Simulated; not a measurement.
**Equation of state of antimony, omega (AlB2-type)**

Level of theory: DFT, LDA (PW92), plane waves (420 eV) with PAW, scalar-relativistic. The PAW files were generated under PBE, with cores re-solved for the functional.

The cell is scaled uniformly from the relaxed one, with fractional coordinates and shape fixed. Energies are extrapolated to zero smearing, pressures are those at the given smearing. Magnetic state: spin not included.

| V (Å³/atom) | E − E₀ (meV/atom) | P (GPa) |
| --- | --- | --- |
| 22.750 | 98.4 | 11.81 |
| 23.784 | 38.9 | 6.87 |
| 24.818 | 8.0 | 2.93 |
| 25.852 | 0.1 | -0.20 |
| 26.886 | 10.4 | -2.71 |
| 27.920 | 35.2 | -4.71 |
| 28.954 | 71.6 | -6.30 |

**Question.** Fit a third-order Birch-Murnaghan equation.

**Answer.** V₀ = 25.75 Å³/atom, B₀ = 72 GPa, B₀′ = 4.6.

Time and hardware: 7 timed runs behind this (inputs of 3 atoms) needed 3.8 to 4.2 s of wall time each (median 3.8 s), on 2 threads of Arm Neoverse V1. The hosts were shared with other jobs. The program was a development build.
